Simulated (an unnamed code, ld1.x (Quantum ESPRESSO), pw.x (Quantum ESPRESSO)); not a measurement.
# From atom to crystal: TM potential for Ru

Ru (Z = 44), norm-conserving Troullier–Martins (Kleinman–Bylander form), made with ld1.x (Quantum ESPRESSO) 7.5 (PBEsol, scalar-relativistic). Core [Kr], reference 4d7 5s1 5p0. Waves: 5p (bound, empty): rc 4.20 bohr; 4d (bound): rc 1.35 bohr; 5s (bound): rc 2.55 bohr. Local part: the s channel. Core correction: none.

Atomic tests: cutoffs needed: 55 Ry and 70 Ry (the cutoffs (Ry, on a coarse ladder) from which the occupation-weighted sum of valence levels, in a spherical-Bessel basis at the reference potential, stays within 10 and 1 mRy of its value at 400 Ry); ghost test: no extra level below or beside the all-electron valence levels (p, d, s, f tested) (spherical-Bessel basis up to 400 Ry, 20 bohr box); largest excitation error: -1128 meV (all-electron minus pseudo) for 4d4 5s0 5p0, out of 7 test configurations.

Crystal test: fcc Ru in pw.x 7.5, no spin, 15³ k-points, Fermi–Dirac smearing 0.01 Ry, cutoffs 85/340 Ry. The reference is all-electron LAPW (unnamed code) with the same functional, mesh and smearing; V0 and B0 come from Birch–Murnaghan fits to the pressures at five volumes. Errors are pseudo minus all-electron; Δ is the rms difference of the E(V) curves that follow from these fits, minima aligned, over ±6 % about the mean V0. Mesh and smearing are coarse, so the numbers serve the comparison and aren't converged zero-temperature values; the lattice is a test structure that the element need not adopt.

All-electron: a0 = 3.770 Å (V0 = 13.40 Å³/atom), B0 = 338.1 GPa.

**Question.** How far does the potential miss the all-electron equation of state?

**Answer.** mean pressure error (GPa): +33.31. The pressure does not cross zero within the volumes sampled, so no fit is given. The largest radius (4.20 bohr) exceeds half the bond length (2.52 bohr), so the spheres overlap, which is one possible source of error among others. This is a poor potential for the solid.

```
V (Å³/atom)  P all-electron (GPa)  P pseudo (GPa)
     12.682                 21.13           61.09
     13.016                 10.45           46.69
     13.350                  1.19           34.15
     13.684                 -6.81           23.20
     14.018                -13.74           13.65
```

**Question.** At the middle volume, how do free energy and pressure move when the wave cutoff is lowered (ecutrho kept at four times it)?

**Answer.**

```tsv
cutoff (Ry)	shift of F (meV/atom)	shift of P (GPa)
38	+2406.0	-111.50
51	+280.7	-19.62
68	+8.5	-1.18
```

The run at the middle volume (120 k-points, 8 iterations) took about 17 s on one core of a shared host (Neoverse-V1, 32 threads, 247 GiB, load 22).
